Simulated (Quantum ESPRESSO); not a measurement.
# MgO (Periclase, Fm-3m): the Mg K absorption edge

Aim: the near-edge shape at the Mg K edge of MgO (Periclase, Fm-3m), and what the core hole does to it.

Main program and level: Quantum ESPRESSO 7.5; X-ray absorption near-edge structure, plane-wave PAW PBE, one-electron final states by a Lanczos continued fraction.

The database entry behind the starting cell differs from later determinations by our own check (about 0.1 % long), so it need not match the best structure at ambient conditions.

### 1. Starting point

The structure is cubic, space group Fm-3m (No. 225). Conventional cell: a = 4.217 Å, b = 4.217 Å, c = 4.217 Å, α = 90.00°, β = 90.00°, γ = 90.00°. Mg has 6 O at 2.11 Å nearest. Nearest to O lie 6 Mg at 2.11 Å. Farther neighbours and most contacts between anions are not listed.

### 2. Ground state of the crystal

The ground state comes first: it tells whether the system has a gap, which decides how the excited electron is treated.

The PAW data sets are made with ld1.x, with reconstruction data.

File scf.in:

```
&control
   calculation='scf', prefix='x', pseudo_dir='../pp', outdir='tmp', tprnfor=.true.
/
&system
   ibrav=0, nat=2, ntyp=2, nbnd=8
   ecutwfc=47, ecutrho=360
   occupations='smearing', smearing='mv', degauss=0.015
/
&electrons
   conv_thr=2.0e-08, electron_maxstep=120
   mixing_beta=0.5
/
ATOMIC_SPECIES
Mg3 1.0 Mg.pbe-nx-kjpaw.UPF
O 1.0 O.pbe-n-kjpaw.UPF
CELL_PARAMETERS angstrom
  0.00000000 2.10850000 2.10850000
  2.10850000 0.00000000 2.10850000
  2.10850000 2.10850000 0.00000000
ATOMIC_POSITIONS crystal
Mg3  0.00000000 0.00000000 0.00000000
O    0.50000000 0.50000000 0.50000000
K_POINTS automatic
11 11 11 0 0 0
```

Launch:

```console
> OMP_NUM_THREADS=1 mpirun --oversubscribe --bind-to none -np 8 pw.x -nk 8 -in scf.in > scf.out
```

Output:

```text
     [... banner and references ...]
using ibrav=0 with symmetry is DISCOURAGED, use correct ibrav instead

     G-vector sticks info
     --------------------

     Using Slab Decomposition

     bravais-lattice index     =            0
     lattice parameter (alat)  =       5.6349  a.u.
     unit-cell volume          =     126.5166 (a.u.)^3
     number of atoms/cell      =            2
     number of atomic types    =            2
     number of electrons       =         8.00
     number of Kohn-Sham states=            8
     kinetic-energy cutoff     =      47.0000  Ry
     charge density cutoff     =     360.0000  Ry
     scf convergence threshold =      2.0E-08
     mixing beta               =       0.5000
     number of iterations used =            8  plain     mixing
     Exchange-correlation= SLA  PW   PBX  PBC
                           (   1   4   3   4   0   0   0)

     celldm(1)=   5.634916  celldm(2)=   0.000000  celldm(3)=   0.000000
     celldm(4)=   0.000000  celldm(5)=   0.000000  celldm(6)=   0.000000

     crystal axes: (cart. coord. in units of alat)
               a(1) = (   0.000000   0.707107   0.707107 )
               a(2) = (   0.707107   0.000000   0.707107 )
               a(3) = (   0.707107   0.707107   0.000000 )

     reciprocal axes: (cart. coord. in units 2 pi/alat)
               b(1) = ( -0.707107  0.707107  0.707107 )
               b(2) = (  0.707107 -0.707107  0.707107 )
               b(3) = (  0.707107  0.707107 -0.707107 )

     PseudoPot. #1 for Mg:     Pseudo is Projector augmented-wave + core cor, Zval =  2.0

     ../pp/O.pbe-n-kjpaw.UPF
     Pseudo is Projector augmented-wave + core cor, Zval =  6.0
     Shape of augmentation charge: PSQ
     Using radial grid of 1095 points,  4 beta functions with:
                l(1) =   0
                l(2) =   0
                l(3) =   1
                l(4) =   1
     Q(r) pseudized with 0 coefficients

     atomic species   valence    mass     pseudopotential
     Mg3               2.00     1.00000     Mg( 1.00)
     O                 6.00     1.00000     O ( 1.00)

     48 Sym. Ops., with inversion, found

   Cartesian axes

     site n.     atom                  positions (alat units)
         1        Mg3    tau(   1) = (   0.0000000   0.0000000   0.0000000  )
         2        O      tau(   2) = (   0.7071068   0.7071068   0.7071068  )

     number of k points=    56  Marzari-Vanderbilt smearing, width (Ry)=  0.0150
                       cart. coord. in units 2pi/alat
        k(    1) = (   0.0000000   0.0000000   0.0000000), wk =   0.0015026
        k(    2) = (   0.0642824   0.0642824  -0.0642824), wk =   0.0120210
        k(    3) = (   0.1285649   0.1285649  -0.1285649), wk =   0.0120210
        k(    4) = (   0.1928473   0.1928473  -0.1928473), wk =   0.0120210
        k(    5) = (   0.2571297   0.2571297  -0.2571297), wk =   0.0120210
[...]
k(   54) = (  -0.1285649  -0.3856946   0.6428243), wk =   0.0721262
        k(   55) = (  -0.0642824  -0.4499770   0.7071068), wk =   0.0360631
        k(   56) = (   0.0000000  -0.3856946   0.6428243), wk =   0.0360631

     Dense  grid:    14553 G-vectors     FFT dimensions: (  36,  36,  36)

     Smooth grid:     5577 G-vectors     FFT dimensions: (  25,  25,  25)

     Initial potential from superposition of free atoms

     starting charge       7.9991, renormalised to       8.0000
     Starting wfcs are    8 randomized atomic wfcs
     Checking if some PAW data can be deallocated...

     per-process dynamical memory:    19.6 Mb

     Self-consistent Calculation

     iteration #  1     ecut=    47.00 Ry     beta= 0.50
     Davidson diagonalization with overlap
     ethr =  1.00E-02,  avg # of iterations =  4.7

     total energy              =     -75.34686439 Ry
     estimated scf accuracy    <       0.45888992 Ry

     iteration #  2     ecut=    47.00 Ry     beta= 0.50
[...]
Davidson diagonalization with overlap
     ethr =  1.02E-04,  avg # of iterations =  3.7

     total energy              =     -75.53408874 Ry
     estimated scf accuracy    <       0.00000810 Ry

[...]
total energy              =     -75.53428986 Ry
[...]
iteration # 11     ecut=    47.00 Ry     beta= 0.50
     Davidson diagonalization with overlap
     ethr =  3.38E-09,  avg # of iterations =  3.0

     total energy              =     -75.53428998 Ry
     estimated scf accuracy    <       0.00000002 Ry

     iteration # 12     ecut=    47.00 Ry     beta= 0.50
     Davidson diagonalization with overlap
     ethr =  3.04E-10,  avg # of iterations =  3.8

     total energy              =     -75.53428998 Ry
     estimated scf accuracy    <       0.00000003 Ry

     iteration # 13     ecut=    47.00 Ry     beta= 0.50
     Davidson diagonalization with overlap
     ethr =  3.04E-10,  avg # of iterations =  1.1

     End of self-consistent calculation

          k = 0.0000 0.0000 0.0000 (   701 PWs)   bands (ev):

   -11.6646   5.5910   5.5910   5.5910  10.2743  21.3930  21.3930  21.3930

          k = 0.0643 0.0643-0.0643 (   691 PWs)   bands (ev):

   -11.5770   5.0397   5.5343   5.5343  10.8071  20.3053  21.5937  21.5937

          k = 0.1286 0.1286-0.1286 (   685 PWs)   bands (ev):

   -11.3323   3.8721   5.3862   5.3862  11.8837  18.8545  22.0370  22.0370

          k = 0.1928 0.1928-0.1928 (   682 PWs)   bands (ev):

   -10.9867   2.6370   5.2007   5.2007  12.8437  18.0231  22.2503  22.2503

          k = 0.2571 0.2571-0.2571 (   682 PWs)   bands (ev):

   -10.6381   1.6279   5.0377   5.0377  13.3401  17.9128  22.0909  22.0909

          k = 0.3214 0.3214-0.3214 (   700 PWs)   bands (ev):

[...]
k =-0.2571-0.3857 0.3857 (   687 PWs)   bands (ev):

[...]
k =-0.1928-0.3214 0.3214 (   688 PWs)   bands (ev):

[...]
k =-0.1286-0.2571 0.2571 (   684 PWs)   bands (ev):

[...]
k =-0.0643-0.1928 0.1928 (   677 PWs)   bands (ev):

[...]
k =-0.0000-0.1286 0.1286 (   680 PWs)   bands (ev):

[...]
k = 0.0000-0.2571 0.2571 (   686 PWs)   bands (ev):

[...]
k = 0.6428-0.0000 0.0000 (   692 PWs)   bands (ev):

[...]
k = 0.2571 0.1286 0.0000 (   680 PWs)   bands (ev):

[...]
k = 0.3857 0.2571-0.1286 (   689 PWs)   bands (ev):

[...]
k = 0.3857 0.1286-0.0000 (   684 PWs)   bands (ev):

[...]
k = 0.4500 0.1928-0.0643 (   687 PWs)   bands (ev):

[...]
k = 0.0000-0.2571 0.3857 (   680 PWs)   bands (ev):

[...]
k = 0.5143 0.1286 0.0000 (   685 PWs)   bands (ev):

[...]
k = 0.0000-0.3857 0.5143 (   695 PWs)   bands (ev):

[...]
k =-0.1928-0.4500 0.7071 (   686 PWs)   bands (ev):

[...]
k =-0.1286-0.3857 0.6428 (   688 PWs)   bands (ev):

   -10.1494   2.1376   3.0506   4.2318  16.4218  17.2822  18.1677  21.8978

          k =-0.0643-0.4500 0.7071 (   700 PWs)   bands (ev):

   -10.1082   2.1098   3.2562   3.9661  16.3784  17.0442  17.9751  21.8715

          k = 0.0000-0.3857 0.6428 (   694 PWs)   bands (ev):

   -10.0894   2.4985   2.7088   3.9631  16.8127  17.4836  17.7270  21.3365

     the Fermi energy is     8.8970 ev

!    total energy              =     -75.53428998 Ry
     total all-electron energy =      -551.435387 Ry
     estimated scf accuracy    <          5.9E-09 Ry
     smearing contrib. (-TS)   =      -0.00000000 Ry
     internal energy E=F+TS    =     -75.53428998 Ry

     The total energy is F=E-TS. E is the sum of the following terms:
     one-electron contribution =      -9.33212879 Ry
     hartree contribution      =      10.33385228 Ry
     xc contribution           =     -11.91522230 Ry
     ewald contribution        =     -26.29548598 Ry
     one-center paw contrib.   =     -38.32530518 Ry

     convergence has been achieved in  13 iterations

     Forces acting on atoms (cartesian axes, Ry/au):

     atom    1 type  1   force =     0.00000000    0.00000000    0.00000000
     atom    2 type  2   force =     0.00000000    0.00000000    0.00000000

     Total force =     0.000000     Total SCF correction =     0.000000

     XML data file, charge density, pseudopotentials, collected wavefunctions

=------------------------------------------------------------------------------=
   JOB DONE.
=------------------------------------------------------------------------------=
```

It took 2.6 s on 8 MPI ranks of Arm Neoverse V2, shared host; peak memory 0.06 GiB.

Absorbing atoms carry a label of their own (element plus a letter or digit), as the spectrum program needs them as separate species.

The mesh shows a gap of 4.68 eV, so the hole is first treated in a charged cell, without the excited electron.

### 3. Spectrum without a core hole, Mg atom 1

This cheap baseline ignores the attraction of the hole: it shows the absorber's empty states as they are in the ground state.

The absorber has 6 O at 2.11 Å (octahedral, site symmetry m-3m).

File xspectra.in:

```
&input_xspectra
   calculation='xanes_dipole', edge='K'
   prefix='x', outdir='tmp', xiabs=1, xe0=7.9327
   xonly_plot=.false., x_save_file='xanes.sav'
   xniter=3000, xcheck_conv=20, xerror=0.005
   xcoordcrys=.false., xepsilon(1)=1, xepsilon(2)=0, xepsilon(3)=0
/
&plot
   xnepoint=413, xemin=-10, xemax=45, terminator=.true., cut_occ_states=.true.
   xgamma=0.4
/
&pseudos
   filecore='../Mg.wfc'
/
&cut_occ
   cut_desmooth=0.1, cut_stepl=0.05, cut_stepu=0.05, cut_ierror=1e-5
/
9 9 9 0 0 0
```

Launch:

```console
> OMP_NUM_THREADS=1 mpirun --oversubscribe --bind-to none -np 8 xspectra.x -nk 8 -in xspectra.in > xspectra.out
```

Output:

```text
     [... banner and references ...]
Reading input_file

     calculation: xanes_dipole

     xepsilon  [cartesian coordinates]:   1.000000   0.000000   0.000000

     xonly_plot: FALSE
        => complete calculation: Lanczos + spectrum plot

     filecore (core-wavefunction file): ../Mg.wfc

     main plot parameters:
        cut_occ_states: TRUE
        gamma_mode:  constant
        -> using xgamma [eV]:  0.40
        xemin [eV]: -10.00
        xemax [eV]:  45.00
        xnepoint:  413
        xe0 [eV]:   7.932700 (energy zero read in input file)

[...]
Results of STEP 1 successfully written in x_save_file
     x_save_file name:
     ->  xanes.sav
     x_save_file version:  2

     ... End STEP 1 ...

     ... Begin STEP 2 ...

     The spectrum is calculated using the following parameters:
        xe0 [eV]:    7.9327
        the occupied states are elimintate from the spectrum
        xemin [eV]: -10.00
        xemax [eV]:  45.00
        xnepoint:  413
        constant broadening parameter [eV]:    0.400
        Core level energy [eV]:  -1303.
         (from electron binding energy of neutral atoms in X-ray data booklet)

     Cross-section successfully written in xanes.dat

     ... End STEP 2 ...

                                END JOB XSpectra
```

Run time: 5 s. Hardware: 8 MPI ranks; peak memory 0.09 GiB.

The Mg K spectrum, Mg atom 1, no core hole (energy from the lowest empty level; intensity scaled to a mean of 1 over the first 20 eV; the points at xe0, where the cut of filled states can leave a spike, are interpolated):

```csv
E (eV),intensity
-2.0,0.02
-1.5,0.02
-1.0,0.03
-0.5,0.03
0.0,0.04
0.5,0.05
1.0,0.06
1.5,0.08
2.0,0.12
2.5,0.17
3.0,0.33
3.5,0.48
4.0,0.52
4.5,0.61
5.0,0.63
5.5,0.62
6.0,0.49
6.5,0.43
7.0,0.56
7.5,0.68
8.0,0.84
8.5,0.91
9.0,0.98
9.5,0.87
10.0,1.01
10.5,1.18
11.0,1.46
11.5,1.96
12.0,3.37
12.5,3.55
13.0,2.79
13.5,2.20
14.0,1.95
14.5,1.59
15.0,1.28
15.5,1.10
16.0,0.89
16.5,0.75
17.0,0.69
17.5,0.87
18.0,0.91
18.5,0.96
19.0,0.88
19.5,0.77
20.0,0.95
20.5,1.52
21.0,1.33
21.5,1.16
22.0,1.22
22.5,1.10
23.0,1.34
23.5,1.39
24.0,1.47
24.5,1.57
25.0,1.22
25.5,0.86
26.0,0.65
26.5,0.61
27.0,0.75
27.5,0.52
28.0,0.60
28.5,0.79
29.0,0.57
29.5,0.66
30.0,0.61
30.5,0.48
31.0,0.39
31.5,0.42
32.0,0.47
```

Main maxima below 24 eV (height): 4.7 eV (0.66), 9.2 eV (0.98), 12.2 eV (3.66), 18.6 eV (0.97), 20.6 eV (1.60) and 21.8 eV (1.28). A K edge sees empty p states on the absorber.

### 4. Another broadening

The final state's lifetime shortens with energy, so measured features broaden above the edge; the saved Lanczos coefficients are redrawn with a width that grows.

File xspectra_plot.in:

```
&input_xspectra
   calculation='xanes_dipole', edge='K'
   prefix='x', outdir='tmp', xiabs=1, xe0=7.9327
   xonly_plot=.true., x_save_file='xanes.sav'
   xniter=3000, xcheck_conv=20, xerror=0.005
   xcoordcrys=.false., xepsilon(1)=1, xepsilon(2)=0, xepsilon(3)=0
/
&plot
   xnepoint=413, xemin=-10, xemax=45, terminator=.true., cut_occ_states=.true.
   gamma_mode='variable', gamma_energy(1)=4, gamma_energy(2)=25, gamma_value(1)=0.3, gamma_value(2)=2.5
/
&pseudos
   filecore='../Mg.wfc'
/
&cut_occ
   cut_desmooth=0.1, cut_stepl=0.05, cut_stepu=0.05, cut_ierror=1e-5
/
9 9 9 0 0 0
```

Launch:

```console
> OMP_NUM_THREADS=1 xspectra.x -in xspectra_plot.in > xspectra_plot.out
```

Output:

```text
     [... banner and references ...]
Reading input_file
     -------------------------------------------------------------------------

     calculation: xanes_dipole

     xonly_plot: TRUE
        => only the spectrum plot

     main plot parameters:
        cut_occ_states: TRUE
        gamma_mode:  variable
        -> first, constant up to point ( 4.00, 0.30) [eV]
        -> then, linear up to point (25.00, 2.50) [eV]
        -> finally, constant up to xemax
        xemin [eV]: -10.00
        xemax [eV]:  45.00
        xnepoint:  413
[...]
xemin [eV]: -10.00
        xemax [eV]:  45.00
        xnepoint:  413
        energy-dependent broadening parameter:
         -> first, constant up to point ( 4.00, 0.30) [eV]
         -> then, linear up to point (25.00, 2.50) [eV]
         -> finally, constant up to xemax
        Core level energy [eV]:  -1303.
         (from electron binding energy of neutral atoms in X-ray data booklet)

     Cross-section successfully written in xanes.dat

     -------------------------------------------------------------------------
                                END JOB XSpectra
     -------------------------------------------------------------------------
[key lines of the parts left out:]
Fermi level [eV]:   5.5910
```

The job ended after 4.7 s (1 MPI rank; peak memory 0.08 GiB).

With a Lorentzian half width 0.3 eV up to 4 eV, rising linearly to 2.5 eV at 25 eV (counted from xe0, 2.3 eV below the zero used here), the maxima are 4.7 eV (0.64), 12.4 eV (2.23) and 21.8 eV (1.14).

### 5. Reference energy of the supercell

The photon energy needs a difference of total energies, so the cell and mesh of the coming hole run are first run without a hole.

File scf.in:

```
&control
   calculation='scf', prefix='x', pseudo_dir='../pp', outdir='tmp', tprnfor=.true.
/
&system
   ibrav=0, nat=16, ntyp=2, nbnd=36
   ecutwfc=47, ecutrho=360
   occupations='fixed'
/
&electrons
   conv_thr=1.6e-07, electron_maxstep=120
   mixing_beta=0.5
/
ATOMIC_SPECIES
Mg 1.0 Mg.pbe-nx-kjpaw.UPF
O 1.0 O.pbe-n-kjpaw.UPF
CELL_PARAMETERS angstrom
  0.00000000 4.21700000 4.21700000
  4.21700000 0.00000000 4.21700000
  4.21700000 4.21700000 0.00000000
ATOMIC_POSITIONS crystal
Mg   0.00000000 0.00000000 0.00000000
Mg   0.00000000 0.00000000 0.50000000
Mg   0.00000000 0.50000000 0.00000000
Mg   0.50000000 0.00000000 0.00000000
Mg   0.00000000 0.50000000 0.50000000
Mg   0.50000000 0.00000000 0.50000000
Mg   0.50000000 0.50000000 0.00000000
Mg   0.50000000 0.50000000 0.50000000
O    0.25000000 0.25000000 0.25000000
O    0.25000000 0.25000000 0.75000000
O    0.25000000 0.75000000 0.25000000
O    0.75000000 0.25000000 0.25000000
O    0.25000000 0.75000000 0.75000000
O    0.75000000 0.25000000 0.75000000
O    0.75000000 0.75000000 0.25000000
O    0.75000000 0.75000000 0.75000000
K_POINTS automatic
4 4 4 0 0 0
```

Launch:

```console
> OMP_NUM_THREADS=1 mpirun --oversubscribe --bind-to none -np 8 pw.x -nk 8 -in scf.in > scf.out
```

Output:

```text
     [... banner and references ...]
[banner, memory and clock lines left out]
Found identity + (  0.0000 -0.0000 -0.5000) symmetry
     This is a supercell, fractional translations are disabled
     using ibrav=0 with symmetry is DISCOURAGED, use correct ibrav instead

     G-vector sticks info

     bravais-lattice index     =            0
     lattice parameter (alat)  =      11.2698  a.u.
     unit-cell volume          =    1012.1326 (a.u.)^3
     number of atoms/cell      =           16
[...]
atom    2 type  1   force =     0.00000000    0.00000000   -0.00000000
     atom    3 type  1   force =     0.00000000    0.00000000   -0.00000000
[...]
atom   15 type  2   force =     0.00000000   -0.00000000   -0.00000054
     atom   16 type  2   force =     0.00000000   -0.00000000   -0.00000000

     Total force =     0.000001     Total SCF correction =     0.000004
     SCF correction compared to forces is large: reduce conv_thr to get better values

     XML data file, charge density, pseudopotentials, collected wavefunctions
[key lines of the parts left out:]
!    total energy              =    -604.27431047 Ry
convergence has been achieved in  29 iterations
```

The job ended after 35 s (8 MPI ranks; peak memory 0.18 GiB).

Reference energy: -60021.285 eV with the cores included.

[end of part 1 of 3]

[Banner, clock and machine lines of the logs are left out without a mark of their own.]

[Logs are printed without paths, hosts, clocks, repeated set-up lines and the standing remarks that a program may print on its own settings, such as how far it seeks lower states.]

[Hosts, paths, dates, database ids (printed as entryN), source tags and the programs' standing remarks are cut or masked in the printed files.]

[Lists of maxima count a maximum above −3 eV only where it reaches 4 % of the highest in the window and stands out from its surroundings by 2 % of it (1.5 % where it reaches 55 %); shoulders and weaker maxima are passed over, and of the rest the first, up to two pre-edge ones and the few strongest are named.]
